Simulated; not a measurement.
(100) slab cut from the bulk of HfB$_{2}$, 15 Å of vacuum:

```yaml
crystal:
  lattice:
    - [3.14517, 0.00000, 0.00000]
    - [0.00000, 3.48703, 0.00000]
    - [0.00000, 0.00000, 24.98725]
  atoms:
    - { symbol: B, position: [0.00000, 0.50000, 0.30015] }
    - { symbol: Hf, position: [0.50000, 0.00000, 0.33649] }
    - { symbol: B, position: [0.00000, 0.50000, 0.37282] }
    - { symbol: B, position: [0.50000, 0.50000, 0.40916] }
    - { symbol: Hf, position: [0.00000, 0.00000, 0.44550] }
    - { symbol: B, position: [0.50000, 0.50000, 0.48183] }
    - { symbol: B, position: [0.00000, 0.50000, 0.51817] }
    - { symbol: Hf, position: [0.50000, 0.00000, 0.55450] }
    - { symbol: B, position: [0.00000, 0.50000, 0.59084] }
    - { symbol: B, position: [0.50000, 0.50000, 0.62718] }
    - { symbol: Hf, position: [0.00000, 0.00000, 0.66351] }
    - { symbol: B, position: [0.50000, 0.50000, 0.69985] }
```

The calculation used DFT PBE, scalar-relativistic, plane waves, PAW. Cutoff 420 eV; k points 11×10×1 on the computed 12-atom cell (Γ-centred); Gaussian smearing, width 0.10 eV; no spin polarisation. A dipole correction removes the field between periodic images along c.

This base run converges in 10 iterations with a largest force of 1.737 eV/Å and a work function of 5.55 eV on the top face.

Settings are then changed, some of them on purpose to poor values; changes count from the base run, and γ keeps the base's bulk energy.

**Question.** What happens with field of -0.3 V/Å along c?

**Answer.** It converges in 10 iterations; ΔE at zero smearing (meV/atom) -2.8, largest force (eV/Å) 1.762.

**Question.** What happens with k mesh 1×1×1?

**Answer.** It converges in 23 iterations; ΔE at zero smearing (meV/atom) +1077.0, Δγ (J/m²) +9.440, largest force (eV/Å) 5.776.

Settings at which electrons spill into the vacuum are left out.

Spin-orbit coupling is left out, which matters for the bands of heavy elements.

Wall time of the runs: PBE cell relaxation (3 atoms), 20 s; PBE single point (3 runs, 12 atoms), 2.6 to 69 s each. They ran on 2 threads of Arm Neoverse V1. Launch command: `dft run input.yaml --threads 2 --pin off --max-ram 5632MiB --backend cpu --events-out ev --progress --plain --runs-dir out`. The times give a sense of scale, and aren't a controlled comparison. The hosts were shared with other jobs. The program was a development build.
